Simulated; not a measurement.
An input:

```yaml
crystal:
  lattice:
    - [-2.1910720922, 2.1910720922, 1.1963253623]
    - [2.1910720922, -2.1910720922, 1.1963253623]
    - [2.1910720922, 2.1910720922, -1.1963253623]
  atoms:
    - { symbol: Ni, position: [0.0, 0.0, 0.0] }
    - { symbol: Ni, position: [0.75, 0.25, 0.5] }
hamiltonian:
  xc: rpbe
  pseudopotentials:
    kind: paw
    paw:
      Ni: "pseudopotentials/Ni.paw"
basis:
  ecutwfc: 420
  fft_grid_basis: typed
kpoints:
  mp_grid: { grid: [15, 15, 10], shift: [0, 0, 0] }
magnetization:
  spin_polarized: false
scf:
  occupations: { method: fermi_dirac, width: 0.1 }
relax:
  max_steps: 60
  f_tol: 0.01
  cell: {}
output:
  write_density: true
  write_potential: true
  elf: true
  volumetric_format: npy
```

Output

```
Warning: crystal.symmetry: narrowed to the stabiliser of the k-point mesh — unitary ops 16 → 4; excluded 12 operations that carry a point of the 15×15×10 mesh (shift [0, 0, 0]) off the mesh (the run samples exactly the mesh kpoints.mp_grid names, as under crystal.symmetry.detect: false, and its converged state has the mesh's symmetry, not the crystal's; ε∞, the Born charges and the force constants of a linear response (`dielectric:` by the response, `phonons.method: dfpt`) are averaged over those of the crystal's operations that the state keeps within a tolerance, where `mesh_tensors`, `unaveraged_element` or `gamma_mean_max_change_ev_ang2` stands beside them; a row that `dielectric.field_direction` solves alone is averaged likewise, with nothing beside; a Γ-centred mesh of equal divisions is mapped onto itself by every operation and keeps the whole group, as does a half-shifted one under kpoints.further_shifts: images)
Engine: dft, aarch64-unknown-linux-gnu
Pseudopotentials: kind: paw
Pseudopotential: Ni, paw, valence charge 18, recommended cutoff 420 eV (normal) 
Functional definition: RPBE
  parameter kappa = 0.804
  parameter beta = 0.06672455060314922
  exchange = rpbe_x(kappa = kappa, mu = beta*pi^2/3)
  correlation = pbe_c(beta = beta)
Crystal: 2 atoms, lattice volume = 22.973 Å³
Basis set: ecut = 420 eV, 451 PW (Γ), exchange–correlation on 48×48×48 points (8 copies of the dense FFT grid, shifted against one another)
Bands: 22, of which v1, the nominal top of the filled ones, is band 18 counted from 1 (17 counted from 0)
Symmetry: 4 space group operations
k-points: 608 of 2250
Non-local potential: Ni, projectors of the file, l = 0: 3, l = 1: 2, l = 2: 3, l = 3: 1
PAW form: soft (Blöchl's): semilocal exchange-correlation on the pseudo side does not see the compensation charge
PAW frozen core: Ni, regenerated for the run's functional, and the local potential with it (the file was generated under x = pbe(κ = 0.804, μ = 0.2195149727645171), c = pbe(β = 0.06672455060314922))
PAW one-centre angular grid: Ni, 590 points (default); XC on 64 Gauss nodes
Initial density: superposition of atomic densities (neutral atoms: chi_scale 0, normalization atom), corrected by the library's trained network
Initial wavefunctions: pseudopotential atomic-orbital guess
Functional: x = rpbe, c = pbe(β = 0.06672455060314922)
SCF iter   1: F=—  HF=-11688.546654 eV  |F-HF|=—  |Δ(HF+E_count)|=         —  Δρ=8.79e-3  dr2=6.33e-3  ethr=1.77e-3  ⟨swp⟩=4.6  Hψ=49037  notcnv=0
SCF iter   2: F=—  HF=-11688.546056 eV  |F-HF|=—  |Δ(HF+E_count)|=   5.98e-4  Δρ=3.14e-3  dr2=6.30e-4  ethr=1.76e-5  ⟨swp⟩=2.3  Hψ=28744  notcnv=0
SCF iter   3: F=—  HF=-11688.546197 eV  |F-HF|=—  |Δ(HF+E_count)|=   1.41e-4  Δρ=8.26e-4  dr2=4.42e-5  ethr=1.75e-6  ⟨swp⟩=2.1  Hψ=19770  notcnv=0
SCF iter   4: F=—  HF=-11688.546211 eV  |F-HF|=—  |Δ(HF+E_count)|=   1.43e-5  Δρ=7.55e-5  dr2=5.86e-7  ethr=1.23e-7  ⟨swp⟩=2.3  Hψ=18017  notcnv=0
iter 5 did not close the SCF: its close was put off for the readings that it lacked (scf_convergence_deferred on its scf_iter line)
SCF iter   5: F=-11688.546211 eV  HF=-11688.546211 eV  |F-HF|=3.36e-8  |Δ(HF+E_count)|=   6.10e-8  Δρ=4.30e-5  dr2=8.37e-8  ethr=1.63e-9  ⟨swp⟩=2.0  Hψ=22952  notcnv=0
SCF iter   6: F=-11688.546211 eV  HF=-11688.546211 eV  |F-HF|=2.20e-10  |Δ(HF+E_count)|=   4.91e-9  Δρ=4.72e-6  dr2=1.96e-9  ethr=2.33e-10  ⟨swp⟩=6.6  Hψ=87792  notcnv=0
SCF 1 converged in 6 iterations: F = -11688.546211 eV  dr2 = 1.96e-9
...
SCF iter   8: F=-11689.300710 eV  HF=-11689.300710 eV  |F-HF|=3.64e-12  |Δ(HF+E_count)|=  3.64e-12  Δρ=2.11e-9  dr2=1.96e-16  ethr=1.00e-12  ⟨swp⟩=2.8  Hψ=39757  notcnv=0
SCF 21 converged in 8 iterations: F = -11689.300710 eV  dr2 = 1.96e-16
relax step  21: F+E_penalty+E_count = -11689.30070958 eV  Δ(F+E_penalty+E_count) = -9.891e-6 eV  max|allowed force component| = 3.631e-6 eV/Å  Δτ_max = 0.0000 Å  P = +0.009 GPa  Ω = 22.654 Å³  stress off target by 1.74e-2 GPa  SCF on the basis re-selected at this cell (its energy is not comparable with the rows above)  (8 SCF iters)
basis re-selected at this cell: Δ(F+E_penalty+E_count) = -9.891e-6 eV, ΔP = -0.002 GPa vs the last step (what re-selecting the basis moved, of the pressure what is left beyond the Pulay correction that the steps carried, after the strain that the cell walked since its last selection, with what the two solves' SCF thresholds leave and, on support functions, any second-order correction that the steps lacked; it is no measure of the basis error at this ecutwfc). This SCF's stress stands 1.74e-2 GPa from its target on what of the cell is left free (relax.cell.stress_tol is 5.00e-2 GPa) and its largest allowed force component is 3.63e-6 eV/Å (relax.f_tol is 1.00e-2 eV/Å): within both
SCF converged after 8 iterations
Free energy (F): -11689.300710 eV
Harris-Foulkes:  -11689.300710 eV  (|F-HF|=3.64e-12)
Internal energy: -11689.127703 eV  (E = F + TS)
E sigma→0 (E₀):  -11689.214206 eV
Entropy (-TS):   -0.173007 eV (-86.504 meV/atom)
Fermi energy:    17.260509 eV
--- Per-component energies (eV) ---
  E_band       = -592.527353
  E_kinetic    = 563.139125
  E_local      = -7025.902967  (includes V_loc(G=0)·N_el)
  E_nonlocal   = 1273.124013
  E_hartree    = 2933.847127
  E_xc         = -168.782730
  E_vxc        = -217.327544  (∫ρ·V_xc dr)
  E_paw        = -3271.728767  (= ΣΔE_a)
  E_vpaw       = -1053.255345  (= ΣTr[D̂ρ^β])
  E_aug_tail   = 0.001111  (compensation charges beyond the density's cutoff)
  E_ewald      = -5992.735924
  E_core_change = -0.088691  (= ΣΔE_core)
  E_smearing   = -0.173007  (= −TS)
  E_closure    = -0.000000  (closes the sum)
  Σ components = -11689.300710   (vs F -11689.300710, Δ=0.00e0)
--- Forces (eV/Å), atoms counted from 1 ---
  atom   1  Ni    -0.00000363     0.00000363    -0.00000000
  atom   2  Ni     0.00000363    -0.00000363     0.00000000
  max |Σ_I F_I| component: 0.00e0 eV/Å
--- Stress (GPa, compression-positive) ---
        0.009563      -0.007823       0.000107
       -0.007823       0.009563       0.000107
        0.000107       0.000107       0.008449
  P = ⅓ Tr σ = 0.0092 GPa (0.092 kbar)
--- Band table (eV; the first three rows and the last of 608) ---
  k-point 0: bands = ["-85.8627", "-85.8339", "-46.2472", "-46.1366", "-46.1011", "-46.0541", "-46.0524", "-46.0425", "8.5706", "12.9719", "15.0834", "15.3794", "15.7625", "15.7812", "15.8440", "16.0027", "16.7166", "16.7491", "16.7789", "17.2350", "22.5889", "38.9932"]
  k-point 1: bands = ["-85.8601", "-85.8327", "-46.2408", "-46.1503", "-46.1167", "-46.0615", "-46.0554", "-46.0416", "8.9055", "13.2013", "15.0690", "15.2435", "15.7600", "15.8400", "15.8806", "15.9196", "15.9741", "16.7098", "16.7539", "18.5129", "22.6481", "35.8775"]
  k-point 2: bands = ["-85.8532", "-85.8299", "-46.2227", "-46.1860", "-46.1577", "-46.0770", "-46.0631", "-46.0445", "9.8718", "13.7815", "14.9189", "14.9240", "15.0213", "15.5809", "16.0129", "16.2674", "16.2702", "16.6851", "16.7581", "20.3243", "22.8790", "31.3704"]
  k-point 607: bands = ["-85.8287", "-85.8287", "-46.2930", "-46.2930", "-46.1046", "-46.1046", "-46.0877", "-46.0877", "13.0684", "13.0684", "14.3551", "14.3551", "16.4460", "16.4460", "17.2825", "17.2825", "17.3104", "17.3104", "18.0581", "18.0581", "24.2565", "24.2565"]
--- Relaxed structure (18 steps of the walk, 18 accepted, 3 SCFs on fresh bases) ---
  F+E_penalty+E_count = -11689.30070958 eV   max|allowed force component| = 3.631e-6 eV/Å   (the final SCF, on the basis selected at the relaxed cell)
  cell:  # Å, volume = 22.6536 Å³
    - [-2.9738389482095644, 2.974149647353777, 1.2289300710749098]
    - [2.974149647353777, -2.9738389482095644, 1.2289300710749098]
    - [1.549411613916004, 1.549411613916004, -1.2283610250232193]
  atoms:
    - { symbol: Ni, position: [2.2853019730297826e-5, -2.2853019730297826e-5, 0.0] }
    - { symbol: Ni, position: [0.7499771469802695, 0.2500228530197303, 0.4999999999999997] }
```

The RPBE relaxation behind this (2 atoms in its input) took 4.3 min of wall time on 2 threads (processor not recorded). The program was a development build.
